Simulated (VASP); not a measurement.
## Ga on the In site in a supercell of InP

Wanted: what Ga on the In site costs in InP and how the lattice relaxes round it. The start is a cell from a database of measured crystal structures.

Calculated with VASP 6.6.1; PBEsol; plane waves and PAW (In, P), in the first sound run; inputs show where later runs differ.

The database entry behind the starting cell differs from later determinations by our own check (0.1 to 0.3 % short, probably kX units), so it need not match the best structure at ambient conditions.

**1. The host crystal**

Symmetry: F-43m, No. 216, cubic system. Conventional cell: a = 5.861 Å, b = 5.861 Å, c = 5.861 Å, α = 90.00°, β = 90.00°, γ = 90.00°. Nearest to In lie 4 P at 2.54 Å. Nearest to P lie 4 In at 2.54 Å. Farther neighbours are not listed.

**2. Relaxing the host crystal**

The later steps need the crystal at this functional's own lattice; a raised cutoff keeps the stress reliable while the cell changes.

The input, INCAR:

```
SYSTEM = InP
PREC = Accurate
ENCUT = 350
EDIFF = 1E-06
NELM = 120
ISMEAR = 0
SIGMA = 0.05
LREAL = .FALSE.
ALGO = Normal
GGA = PS
NBANDS = 10
LORBIT = 11
LWAVE = .FALSE.
LCHARG = .FALSE.
KPAR = 8
LASPH = .TRUE.
IBRION = 2
NSW = 40
ISIF = 3
EDIFFG = -0.02
POTIM = 0.4
```

The input, POSCAR:

```
InP
1.0
    0.0000000000      2.9305000000      2.9305000000
    2.9305000000      0.0000000000      2.9305000000
    2.9305000000      2.9305000000      0.0000000000
In P
1 1
Direct
    0.0000000000      0.0000000000      0.0000000000
    0.7500000000      0.7500000000      0.7500000000
```

The input, KPOINTS:

```
Automatic mesh
0
Gamma
6 6 6
0 0 0
```

Potentials, in the order of the species: In and P (PBE family, release 64).

Command:

```console
$ mpirun -np 8 vasp_std
```

Log:

```text
[banner, memory and clock lines left out]
running    8 mpi-ranks, on    1 nodes
 distrk:  each k-point on    1 cores,    8 groups
 distr:  one band on    1 cores,    1 groups

 POSCAR found type information on POSCAR InP
 POSCAR found :  2 types and       2 ions
|                                                                             |
|           W    W    AA    RRRRR   N    N  II  N    N   GGGG   !!!           |
|           W    W   A  A   R    R  NN   N  II  NN   N  G    G  !!!           |
|           W    W  A    A  R    R  N N  N  II  N N  N  G       !!!           |
|           W WW W  AAAAAA  RRRRR   N  N N  II  N  N N  G  GGG   !            |
|           WW  WW  A    A  R   R   N   NN  II  N   NN  G    G                |
|           W    W  A    A  R    R  N    N  II  N    N   GGGG   !!!           |
|                                                                             |
|     For optimal performance we recommend to set                             |
|       NCORE = 2 up to number-of-cores-per-socket                            |
|     NCORE specifies how many cores store one orbital (NPAR=cpu/NCORE).      |
|     This setting can greatly improve the performance of VASP for DFT.       |
|     The default, NCORE=1 might be grossly inefficient on modern             |
|     multi-core architectures or massively parallel machines. Do your        |
|     Unfortunately you need to use the default for GW and RPA                |
|     calculations (for HF NCORE is supported but not extensively tested      |
|     yet).                                                                   |
|                                                                             |

|                                                                             |
|               ----> ADVICE to this user running VASP <----                  |
|                                                                             |
|     You enforced a specific xc type in the INCAR file but a different       |
|     [... a line on the potential file left out ...]
|     I HOPE YOU KNOW WHAT YOU ARE DOING!                                     |
|                                                                             |

 LDA part: xc-table for (Slater+PW92), standard interpolation
 POSCAR, INCAR and KPOINTS ok, starting setup
 FFT: planning ... GRIDC
 FFT: planning ... GRID_SOFT
 FFT: planning ... GRID
 WAVECAR not read
 entering main loop
       N       E                     dE             d eps       ncg     rms          rms(c)
DAV:   1     0.118502480317E+02    0.11850E+02   -0.24623E+03   320   0.448E+02
DAV:   2    -0.862715985102E+01   -0.20477E+02   -0.19907E+02   456   0.802E+01
DAV:   3    -0.944474693197E+01   -0.81759E+00   -0.81672E+00   396   0.167E+01
DAV:   4    -0.944963232064E+01   -0.48854E-02   -0.48850E-02   404   0.154E+00
DAV:   5    -0.944966967325E+01   -0.37353E-04   -0.37349E-04   388   0.123E-01    0.583E+00
DAV:   6    -0.909813346688E+01    0.35154E+00   -0.76347E-01   342   0.307E+00    0.338E+00
DAV:   7    -0.903426473595E+01    0.63869E-01   -0.21643E-01   362   0.182E+00    0.120E+00
DAV:   8    -0.902781514164E+01    0.64496E-02   -0.17253E-02   354   0.640E-01    0.267E-01
DAV:   9    -0.902782306867E+01   -0.79270E-05   -0.12804E-03   358   0.171E-01    0.125E-01
DAV:  10    -0.902789049969E+01   -0.67431E-04   -0.18587E-04   360   0.751E-02    0.202E-02
DAV:  11    -0.902789727071E+01   -0.67710E-05   -0.20651E-05   408   0.243E-02    0.195E-02
DAV:  12    -0.902789716178E+01    0.10893E-06   -0.45073E-06   352   0.892E-03
   1 F= -.90278972E+01 E0= -.90278972E+01  d E =-.902790E+01
 curvature:   0.00 expect dE= 0.000E+00 dE for cont linesearch  0.000E+00
 trial: gam= 0.00000 g(F)=  0.321E-49 g(S)=  0.401E-01 ort = 0.000E+00 (trialstep = 0.100E+01)
 search vector abs. value=  0.401E-01
 bond charge predicted
       N       E                     dE             d eps       ncg     rms          rms(c)
DAV:   1    -0.907292988255E+01   -0.45033E-01   -0.71945E-01   330   0.382E+00    0.967E-01
DAV:   2    -0.904655239522E+01    0.26377E-01   -0.68911E-02   338   0.111E+00    0.489E-01
DAV:   3    -0.904158607395E+01    0.49663E-02   -0.17314E-02   340   0.567E-01    0.141E-01
DAV:   4    -0.904096264443E+01    0.62343E-03   -0.85071E-04   354   0.136E-01    0.826E-02
DAV:   5    -0.904081405268E+01    0.14859E-03   -0.28986E-04   328   0.727E-02    0.558E-02
DAV:   6    -0.904081505352E+01   -0.10008E-05   -0.55995E-06   368   0.152E-02    0.534E-02
DAV:   7    -0.904081752703E+01   -0.24735E-05   -0.16556E-06   340   0.598E-03    0.192E-02
DAV:   8    -0.904081839195E+01   -0.86492E-06   -0.16920E-06   334   0.612E-03
   2 F= -.90408184E+01 E0= -.90408184E+01  d E =-.129212E-01
 trial-energy change:   -0.012921  1 .order   -0.013670   -0.040078    0.012738
 step:   0.7426(harm=  0.7588)  dis= 0.00000  next Energy=    -9.042471 (dE=-0.146E-01)
 bond charge predicted
       N       E                     dE             d eps       ncg     rms          rms(c)
DAV:   1    -0.904455091838E+01   -0.37334E-02   -0.48332E-02   330   0.100E+00    0.250E-01
DAV:   2    -0.904281730851E+01    0.17336E-02   -0.43787E-03   338   0.282E-01    0.127E-01
DAV:   3    -0.904249224783E+01    0.32506E-03   -0.11804E-03   340   0.148E-01    0.377E-02
DAV:   4    -0.904245819805E+01    0.34050E-04   -0.52987E-05   348   0.346E-02    0.239E-02
DAV:   5    -0.904245108077E+01    0.71173E-05   -0.21237E-05   336   0.193E-02    0.149E-02
DAV:   6    -0.904245108117E+01   -0.39790E-09   -0.37852E-07   186   0.413E-03
   3 F= -.90424511E+01 E0= -.90424511E+01  d E =-.145539E-01
 curvature:  -0.38 expect dE=-0.265E-06 dE for cont linesearch -0.265E-06
 trial: gam=-0.00417 g(F)=  0.470E-49 g(S)=  0.701E-06 ort = 0.168E-03 (trialstep = 0.949E+00)
 search vector abs. value=  0.112E-09
 reached required accuracy - stopping structural energy minimisation
```

The job ended after 9.2 s (8 MPI ranks of Intel Xeon Platinum 8259CL at 2.50GHz (Skylake/Cascade Lake), shared host; peak memory 1.4 GiB).

Lines that name or quote the potential files are left out of all logs, and their timing lines are given in words.

From OUTCAR (step 2):

```text
ion  position               nearest neighbor table
   1  0.000  0.000  0.000-   2 2.54   2 2.54   2 2.54   2 2.54
   2  0.750  0.750  0.750-   1 2.54   1 2.54   1 2.54   1 2.54

  LATTYP: Found a face centered cubic cell.
 ALAT       =     5.8610000000

 Subroutine GETGRP returns: Found 24 space group operations
 (whereof 24 operations were pure point group operations)

The static configuration has the point symmetry T_d .

 Found     16 irreducible k-points:

   k-points           NKPTS =     16   k-points in BZ     NKDIM =     16   number of bands    NBANDS=     10

   dimension x,y,z NGX =    28 NGY =   28 NGZ =   28
   dimension x,y,z NGXF=    56 NGYF=   56 NGZF=   56

   ENCUT  =  350.0 eV  25.72 Ry    5.07 a.u.   6.32  6.32  6.32*2*pi/ulx,y,z

   NELECT =       8.0000    total number of electrons

 k-points in reciprocal lattice and weights: Automatic mesh
   0.00000000  0.00000000  0.00000000       0.005
   0.16666667  0.00000000  0.00000000       0.037
   0.33333333  0.00000000  0.00000000       0.037
   0.50000000  0.00000000  0.00000000       0.019
   0.16666667  0.16666667  0.00000000       0.028
   0.33333333  0.16666667  0.00000000       0.111
   0.50000000  0.16666667  0.00000000       0.111
  -0.33333333  0.16666667  0.00000000       0.111
  -0.16666667  0.16666667  0.00000000       0.056
[...]
-0.33333333  0.33333333  0.16666667       0.111
  -0.33333333  0.50000000  0.16666667       0.056

 average (electrostatic) potential at core
       1 -38.2766       2 -84.3031

 E-fermi :   3.6734

 k-point     1 :       0.0000    0.0000    0.0000
  band No.  band energies     occupation
      1      -7.8330      2.00000
      2       3.4539      2.00000
      3       3.4539      2.00000
      4       3.4539      2.00000
      5       3.9360      0.00000
      6       7.5127      0.00000
      7       7.5127      0.00000
      8       7.5127      0.00000
      9      11.6906      0.00000
    ...

 k-point     2 :       0.1667    0.0000    0.0000
  band No.  band energies     occupation
      1      -7.5675      2.00000
      2       1.2495      2.00000
      3       3.1619      2.00000
      4       3.1619      2.00000
      5       5.0980      0.00000
      6       7.8402      0.00000
      7       7.9382      0.00000
      8       7.9382      0.00000
      9      11.9277      0.00000
    ...

 k-point     3 :       0.3333    0.0000    0.0000
  band No.  band energies     occupation
      1      -6.8792      2.00000
      2      -1.0423      2.00000
      3       2.7096      2.00000
      4       2.7096      2.00000
      5       4.9739      0.00000
      6       8.2728      0.00000
      7       8.2728      0.00000
      8       9.5195      0.00000
      9      12.0735      0.00000
    ...

  Total        0.0034808      0.0034808      0.0034808      0.0000000      0.0000000     -0.0000000
  in kB        0.1069275      0.1069275      0.1069275      0.0000000      0.0000000     -0.0000000
  external PRESSURE =       0.1069275 kB  Pullay stress =       0.0000000 kB

  energy-cutoff  :      350.00
  volume of cell :       52.16
      direct lattice vectors                 reciprocal lattice vectors
     0.000000000  2.965439262  2.965439262    -0.168609085  0.168609085  0.168609085
     2.965439262  0.000000000  2.965439262     0.168609085 -0.168609085  0.168609085
     2.965439262  2.965439262  0.000000000     0.168609085  0.168609085 -0.168609085

 POSITION                                       TOTAL-FORCE (eV/Angst)
 -----------------------------------------------------------------------------------
      0.00000      0.00000      0.00000         0.000000      0.000000      0.000000
      4.44816      4.44816      4.44816        -0.000000     -0.000000     -0.000000
 -----------------------------------------------------------------------------------
    total drift:                                0.000000      0.000000      0.000000

  FREE ENERGIE OF THE ION-ELECTRON SYSTEM (eV)
  ---------------------------------------------------
  free  energy   TOTEN  =        -9.0424510812 eV

  energy  without entropy=       -9.0424510812  energy(sigma->0) =       -9.04245108

 reached required accuracy - stopping structural energy minimisation

 total charge
# of ion       s       p       d       tot
------------------------------------------
    1        1.185   1.434   0.228   2.847
    2        1.032   1.466   0.000   2.498
--------------------------------------------------
tot          2.217   2.900   0.228   5.345

[... 3 further parts left out ...]
```

The gap is read on the k-mesh alone, so it is an upper bound where the band edges lie off the mesh. The PAW data sets were made with PBE, which is usual practice but a small mismatch for other functionals. The data set In keeps the semicore shell frozen, which is cheaper and a little less accurate. The run keeps the 24 symmetry operations of its start, so it cannot find a distortion of lower symmetry.

Relaxation path:

```
step  energy less that of the first step (eV)  largest force (eV/Å)  pressure (GPa)  volume (Å³)
   1                                   0.0000                0.0000            2.65        50.33
   2                                  -0.0129                0.0000           -0.80        52.80
   3                                  -0.0146                0.0000            0.01        52.16
```

```
conventional cell, symmetrised  before  after  change
                         a (Å)   5.861  5.931  +1.2 %
                         b (Å)   5.861  5.931  +1.2 %
                         c (Å)   5.861  5.931  +1.2 %
              volume (Å³/atom)   25.17  26.08  +3.6 %
```

Final coordinates:

```
In P
1.0
     0.00000    2.96544    2.96544
     2.96544    0.00000    2.96544
     2.96544    2.96544    0.00000
In P
1 1
Direct
  0.00000 0.00000 0.00000
  0.75000 0.75000 0.75000
```

Numbers from this step:

```
electronic cycles                               : 26
electrons                                       : 8
free energy (TOTEN)                             : -9.042 eV
Fermi energy                                    : 3.673 eV
labelled metallic, from the levels on this mesh : no
gap on the k-mesh                               : 0.4821 eV
least direct gap on the k-mesh                  : 0.4821 eV
```

The run ended after 3 ionic steps, 0.015 eV below its first step, once forces and stress met EDIFFG = -0.02.

(Part 1 of 5 ends here.)

[Lines on the potential files, build, host, timing and source positions are cut from VASP's logs without a mark.]

[Logs are printed without paths, hosts, clocks, repeated set-up lines and the standing remarks that a program may print on its own settings, such as how far it seeks lower states.]

[Hosts, paths, dates, database ids (printed as entryN), source tags and the programs' standing remarks are cut or masked in the printed files.]

[In band tables of VASP the shares of atoms and orbitals are scaled to a sum of 1 inside the atoms' spheres.]

[Runs that stopped without an error message from VASP are left out.]
